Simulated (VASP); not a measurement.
**A VASP 6.6.1 single-point calculation on Mg2Sn**

INCAR

```
LWAVE = .FALSE.
ENCUT = 520
SIGMA = 0.01
EDIFF = 1E-7
ISMEAR = -5
NELM = 120
LREAL = .FALSE.
PREC = Accurate
NBANDS = 16
IBRION = -1
NSW = 0
LCHARG = .FALSE.
ISIF = 2
GGA = PE
LASPH = .TRUE.
```

KPOINTS

```
KPOINTS created by Atomic Simulation Environment
0
Gamma
6 6 6
0 0 0
```

POSCAR

```
Sn Mg
 1.0000000000000000
     0.0000000000000000    3.3799352828128368    3.3799352828128368
     3.3799352828128368   -0.0000000000000000    3.3799352828128368
     3.3799352828128368    3.3799352828128368    0.0000000000000000
 Sn  Mg
   1   2
Cartesian
 -0.0000000000000000  0.0000000000000000 -0.0000000000000000
  1.6899676414064184  1.6899676414064184  1.6899676414064184
  5.0699029242192548  5.0699029242192548  5.0699029242192548
```

The recommended PBE PAW datasets give the neutral cell 18 valence electrons.

Command

```
mpirun -np 1 vasp_std
```

Question: How does this run end, and what does it give?

Answer: It converged. Results: gap between bands v and c on the k mesh -0.17 eV (bands overlap: a metal); least direct gap on the k mesh 1.42 eV; pressure 0.8 GPa. Band v is the last that the valence electrons fill when counted band by band, and c is the next.

OSZICAR

```
N       E                     dE             d eps       ncg     rms          rms(c)
DAV:   1     0.953372759750E+02    0.95337E+02   -0.83591E+03   512   0.119E+03
DAV:   2     0.126698532048E+00   -0.95211E+02   -0.92713E+02   536   0.294E+02
DAV:   3    -0.748703639296E+01   -0.76137E+01   -0.75739E+01   656   0.752E+01
DAV:   4    -0.769334427745E+01   -0.20631E+00   -0.20627E+00   656   0.132E+01
DAV:   5    -0.770112151318E+01   -0.77772E-02   -0.77769E-02   728   0.232E+00    0.326E+00
DAV:   6    -0.746153463266E+01    0.23959E+00   -0.21377E-01   624   0.191E+00    0.182E+00
DAV:   7    -0.739771408929E+01    0.63821E-01   -0.19927E-01   648   0.262E+00    0.468E-01
DAV:   8    -0.739908051865E+01   -0.13664E-02   -0.16097E-02   648   0.141E+00    0.200E-01
DAV:   9    -0.739943337326E+01   -0.35285E-03   -0.98006E-04   632   0.379E-01    0.413E-02
DAV:  10    -0.739937843041E+01    0.54943E-04   -0.85852E-05   576   0.629E-02    0.128E-02
DAV:  11    -0.739938122306E+01   -0.27926E-05   -0.17287E-05   568   0.292E-02    0.297E-03
DAV:  12    -0.739938579875E+01   -0.45757E-05   -0.33087E-06   600   0.148E-02    0.256E-03
DAV:  13    -0.739938139443E+01    0.44043E-05   -0.47887E-07   640   0.810E-03    0.708E-04
DAV:  14    -0.739938217828E+01   -0.78385E-06   -0.17855E-08   344   0.155E-03    0.950E-05
DAV:  15    -0.739938230157E+01   -0.12329E-06   -0.23260E-09   312   0.417E-04    0.435E-05
DAV:  16    -0.739938226421E+01    0.37364E-07   -0.57689E-10   296   0.262E-04
   1 F= -.73993823E+01 E0= -.73993823E+01  d E =0.000000E+00
```

Standard output (part)

```
POSCAR found type information on POSCAR SnMg
 POSCAR found :  2 types and       3 ions
 LDA part: xc-table for (Slater+PW92), standard interpolation
 POSCAR, INCAR and KPOINTS ok, starting setup
 WAVECAR not read
 entering main loop
|     Tetrahedron method does not include variations of the Fermi             |
|     occupations, so forces and stress will be inaccurate. We suggest        |
|     using a different smearing scheme ISMEAR = 1 or 2 for metals in         |
|     relaxations.                                                            |
```

On sound settings PBE gives a gap of -0.16 eV on its mesh and a pressure of 0.9 GPa for the intended cell.

Time and hardware: the VASP run behind this (3 atoms in its input) took 22 s of wall time on one MPI rank of Intel Xeon Platinum 8488C. The host was shared with other jobs.
